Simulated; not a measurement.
## A series in volume ratio on LaPd₃

All results are calculated. Plane-wave density functional theory, PAW datasets, Gaussian smearing 0.05 eV: equation of state, the given cell scaled in volume with shape and atoms relaxed at each volume.

The cell before it is scaled or strained (space group Pm-3m, No. 221):
```
cell vectors (Å)
   4.2298     0.0000     0.0000
   0.0000     4.2298     0.0000
   0.0000     0.0000     4.2298
atoms (fractions of the cell vectors)
La  0.00000  0.00000  0.00000
Pd  0.00000  0.50000  0.50000
Pd  0.50000  0.50000  0.00000
Pd  0.50000  0.00000  0.50000
```

Settings of every row: paw set soft_2; functional PBE; spin treatment none; moment partition spheres; spin axis none; wave cutoff 420 eV; k mesh 8x8x8; symmetry use detected.

Atom hubbard u: 0 on all atoms.

| row | volume ratio | V (Å³/atom) | pressure (GPa) | energy above given cell (meV per atom) |
| --- | --- | --- | --- | --- |
| 1 | 0.945 | 17.878 | 7.113 | 21.82 |
| 2 | 0.96 | 18.162 | 4.935 | 11.19 |
| 3 | 0.98 | 18.54 | 2.32 | 2.68 |
| 4 | 1 | 18.919 | 0 | 0 |
| 5 | 1.02 | 19.297 | -2.055 | 2.49 |
| 6 | 1.04 | 19.675 | -3.87 | 9.54 |
| 7 | 1.07 | 20.243 | ? | ? |
| 8 | 1.1 | 20.81 | -8.145 | 53.04 |

Question: what pressure and energy above given cell should row 7 give?

Worked fit of pressure. Take u = (V_r/V)^(2/3) − 1 with V_r = 18.919 Å³ an atom, which is twice the finite (Eulerian) strain; such expansions in the strain, on which the Birch-Murnaghan equation of state is built, carry the rest volume and the bulk modulus. The shown rows have u = 0.03845, 0.0276, 0.01358, 0, -0.0131, -0.02578, -0.06154. Least squares give pressure = −0.0016 + 163.627 × u + 538.25 × u² + 481.7 × u³ GPa; a parabola predicts inner rows, each left out in turn, worse (root mean square 0.015 against 0.0016 GPa). The rows lie off it by 0.000, 0.000, -0.001, 0.002, -0.001, 0.000, 0.000. The pressure vanishes at u = 0.0000, or V = 18.92 Å³ an atom, and there the bulk modulus with shape and atoms relaxed is B = −V dP/dV = (2/3)(1 + u) dP/du = 109 GPa. The withheld row has u = -0.04409, so the fit gives −0.0016 + 163.627 × (-0.04409) + 538.25 × (-0.04409)² + 481.7 × (-0.04409)³ = -6.211 GPa.

The calculation gave -6.202 GPa. The fit lies 0.009 GPa (0.059 % of the column's range) below it; its largest miss of a shown row is 0.002 GPa.

Worked fit of energy above given cell. Take u = (V_r/V)^(2/3) − 1 with V_r = 18.919 Å³ an atom, which is twice the finite (Eulerian) strain; such expansions in the strain, on which the Birch-Murnaghan equation of state is built, carry the rest volume and the bulk modulus. The shown rows have u = 0.03845, 0.0276, 0.01358, 0, -0.0131, -0.02578, -0.06154. Least squares give energy above given cell = 0.009 − 1.4 × u + 14481.7 × u² + 8149 × u³ meV per atom; a parabola predicts inner rows, each left out in turn, worse (root mean square 0.26 against 0.018 meV per atom). The rows lie off it by -0.01, 0.02, 0.00, -0.01, 0.00, 0.01, 0.00. Its lowest point lies at u = 0.0000, or V = 18.92 Å³ an atom, and the curvature there gives the bulk modulus with shape and atoms relaxed, B = (4/9)(1 + u)² E″(u)/V = 109 GPa. The withheld row has u = -0.04409, so the fit gives 0.009 − 1.4 × (-0.04409) + 14481.7 × (-0.04409)² + 8149 × (-0.04409)³ = 27.52 meV per atom.

The calculation gave 27.52 meV per atom. The fit meets it to the printed digit.

Cost: 8 of the runs behind this (PBE single point; inputs of 4 atoms) took 4.8 to 35 s of wall time each (median 5.1 s), on 2 threads of Arm Neoverse N1. Launch command: `dft run input.yaml --threads 2 --pin off --max-ram 2662MiB --backend cpu --events-out ev --progress --plain --runs-dir out`. The hosts were shared, so the times are rough. The program was a development build.
